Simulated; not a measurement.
input.yaml

```yaml
crystal:
  lattice:
    - [0.0, 1.8776226225, 1.8776226225]
    - [1.8776226225, 0.0, 1.8776226225]
    - [1.8776226225, 1.8776226225, 0.0]
  atoms:
    - { symbol: Rh, position: [0.0, 0.0, 0.0] }
hamiltonian:
  xc: lda
  pseudopotentials:
    kind: paw
    paw:
      Rh: "pseudopotentials/Rh.paw"
basis:
  ecutwfc: 420
  fft_grid_basis: typed
kpoints:
  mp_grid: { grid: [14, 14, 14], shift: [0, 0, 0] }
magnetization:
  spin_polarized: false
scf:
  occupations: { method: fermi_dirac, width: 0.3 }
  lower_state_search: "off"
output:
  stress: true
  write_density: true
  write_potential: true
  elf: true
  volumetric_format: npy
```

Output

```
Warning: the record states the generating functional pbe (its physics header spells it `PBE`), which answers neither for hamiltonian.xc's functional nor for the lda family's — results may be inconsistent (PPs are generated against a specific XC)
Engine: dft, x86_64-unknown-linux-gnu
Pseudopotentials: kind: paw
Pseudopotential: Rh, paw, valence charge 17, recommended cutoff 420 eV (normal) 
Functional definition: SPW92
  exchange = slater_x
  correlation = pw_c
Crystal: 1 atoms, lattice volume = 13.239 Å³
Basis set: ecut = 420 eV, 259 PW (Γ)
Bands: 13, of which v1, the nominal top of the filled ones, is band 9 counted from 1 (8 counted from 0)
Symmetry: 48 space group operations
Space group: Fm-3m (ITA 225), of the structure as read, at distance tolerance 2.4e-5 Å
k-points: 104 of 2744
Non-local potential: Rh, projectors of the file, l = 0: 3, l = 1: 2, l = 2: 2, l = 3: 1
PAW form: soft (Blöchl's): semilocal exchange-correlation on the pseudo side does not see the compensation charge
PAW frozen core: Rh, regenerated for the run's functional, and the local potential with it (the file was generated under x = pbe(κ = 0.804, μ = 0.2195149727645171), c = pbe(β = 0.06672455060314922))
PAW one-centre angular grid: Rh, 590 points (default); XC on 64 Gauss nodes
Initial density: superposition of atomic densities (neutral atoms: chi_scale 0, normalization atom), corrected by the library's trained network
Initial wavefunctions: pseudopotential atomic-orbital guess
Functional: x = slater, c = lda
SCF iter   1: F=—  HF=-6278.838188 eV  |F-HF|=—  |Δ(HF+E_count)|=         —  Δρ=1.18e-2  dr2=5.75e-3  ethr=1.77e-3  ⟨swp⟩=4.2  Hψ=6840  notcnv=0
SCF iter   2: F=—  HF=-6278.836780 eV  |F-HF|=—  |Δ(HF+E_count)|=   1.41e-3  Δρ=5.43e-3  dr2=9.15e-4  ethr=3.38e-5  ⟨swp⟩=2.5  Hψ=2681  notcnv=0
SCF iter   3: F=—  HF=-6278.836572 eV  |F-HF|=—  |Δ(HF+E_count)|=   2.08e-4  Δρ=2.44e-3  dr2=1.38e-4  ethr=5.38e-6  ⟨swp⟩=2.7  Hψ=2298  notcnv=0
SCF iter   4: F=—  HF=-6278.836541 eV  |F-HF|=—  |Δ(HF+E_count)|=   3.08e-5  Δρ=9.40e-4  dr2=2.01e-5  ethr=8.14e-7  ⟨swp⟩=1.0  Hψ=1352  notcnv=0
SCF iter   5: F=—  HF=-6278.836538 eV  |F-HF|=—  |Δ(HF+E_count)|=   2.85e-6  Δρ=1.82e-4  dr2=7.86e-7  ethr=1.18e-7  ⟨swp⟩=1.0  Hψ=1352  notcnv=0
SCF iter   6: F=-6278.836538 eV  HF=-6278.836538 eV  |F-HF|=1.88e-9  |Δ(HF+E_count)|=   1.08e-7  Δρ=1.50e-5  dr2=5.88e-9  ethr=5.88e-10  ⟨swp⟩=8.5  Hψ=8530  notcnv=0
SCF 1 converged in 6 iterations: F = -6278.836538 eV  dr2 = 5.88e-9
SCF converged after 6 iterations
Free energy (F): -6278.836538 eV
Harris-Foulkes:  -6278.836538 eV  (|F-HF|=1.88e-9)
Internal energy: -6278.461625 eV  (E = F + TS)
E sigma→0 (E₀):  -6278.649081 eV
Entropy (-TS):   -0.374913 eV (-374.913 meV/atom)
Fermi energy:    23.156760 eV
--- Per-component energies (eV) ---
  E_band       = -73.156117
  E_kinetic    = 574.945743
  E_local      = -1522.426302  (includes V_loc(G=0)·N_el)
  E_nonlocal   = 360.541992
  E_hartree    = 533.440730
  E_xc         = -221.195404
  E_vxc        = -278.920343  (∫ρ·V_xc dr)
  E_paw        = -3463.959340  (= ΣΔE_a)
  E_vpaw       = -274.182129  (= ΣTr[D̂ρ^β])
  E_aug_tail   = 0.000725  (compensation charges beyond the density's cutoff)
  E_ewald      = -2540.432250
  E_core_change = 0.622482  (= ΣΔE_core)
  E_smearing   = -0.374913  (= −TS)
  E_closure    = 0.000000  (closes the sum)
  Σ components = -6278.836538   (vs F -6278.836538, Δ=0.00e0)
--- Stress (GPa, compression-positive) ---
        3.383762       0.000000       0.000000
       -0.000000       3.383762      -0.000000
        0.000000      -0.000000       3.383762
  P = ⅓ Tr σ = 3.3838 GPa (33.838 kbar)
--- Band table (eV; the first three rows and the last of 104) ---
  k-point 0: bands = ["-55.6387", "-23.1169", "-23.1169", "-23.1169", "14.8385", "19.9032", "19.9032", "19.9032", "22.1491", "22.1491", "38.9179", "44.3909", "44.3909"]
  k-point 1: bands = ["-55.6321", "-23.1603", "-23.1227", "-23.1227", "15.0513", "19.8076", "19.9877", "19.9877", "22.1015", "22.1015", "39.2325", "43.3912", "44.7067"]
  k-point 2: bands = ["-55.6136", "-23.2808", "-23.1389", "-23.1389", "15.6378", "19.6039", "20.1837", "20.1837", "22.0292", "22.0292", "40.0133", "41.4837", "45.6111"]
  k-point 103: bands = ["-55.4601", "-23.7258", "-23.6177", "-23.4349", "17.7510", "18.5549", "19.8101", "22.0246", "24.2727", "32.0312", "33.9464", "34.6563", "36.2406"]
```

Command:

```sh
dft run input.yaml --threads 2 --pin off --max-ram 5120MiB --backend cpu --events-out ev --progress --plain --runs-dir out
```

On 2 threads of Intel(R) Xeon(R) Platinum 8259CL CPU @ 2.50GHz (Skylake/Cascade Lake) (shared host) this took about 1 s of wall time and 1.7 s of CPU time, with 0.33 GiB at the peak.
